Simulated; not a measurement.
**TlNi₂S₂: reading a single point**

```xyz
5
Lattice="0.0120 3.8193 0.0292 3.8662 0.0120 -0.0418 2.0116 1.8649 -6.3005" Properties=species:S:1:pos:R:3 pbc="T T T"
Ni    2.0192    3.7711   -3.0576
Ni    3.7762    1.7099   -3.3229
S     1.9801    1.8188   -1.7235
S     3.9285    3.7747   -4.6041
Tl    2.1274    1.9367   -6.2444
```

Level: PBE, spin-orbit coupling; 420 eV; 5×5×3 (shifted by 0.5, 0.5, 0.5 steps) mesh; fermi-dirac occupations (width 0.043 eV); the program, fixed geometry.

Magnetic state (reached from a saved solution, and it need not be the lowest): Ni1 along (0.09, -0.51, -0.86), Ni2 along (0.08, -0.51, -0.86).

Problem. Where is the largest force?

Solution. The largest is on S3: 1.91 eV/Å, components (0.03, 0.10, -1.91). It makes 57° with the line to a nearest neighbour, Ni1 at 2.31 Å.

Problem. Give the spin moments.

Solution. Ni1 0.63, Ni2 0.57 μB of spin moment in Bader basins; net size 1.53 μB a cell.

Problem. Is there a gap?

Solution. It is a metal, with about 6.1 states/eV a cell as the mean within 0.25 eV of the Fermi level, mostly Ni d (66 %) and S p (27 %).

Problem. What does the stress say?

Solution. The pressure is -4.3 GPa (compression positive), so with the atoms held at these fractions the cell would first shrink; the forces are large, so a full relaxation may end otherwise. The principal stresses -5.3, -4.5, -3.1 GPa differ, so its shape would change too.

Origin: a cell with some sites substituted, so it need not be a known compound. Caveats: semilocal functionals often miss the gap of such magnets; the k mesh is coarse if the cell is a metal; atoms or cell far from equilibrium; the SCF threshold is loose for a stress.

Cost: the run behind this (5 atoms in its input) needed 3.3 min on 2 threads (processor not recorded). The program was a development build.
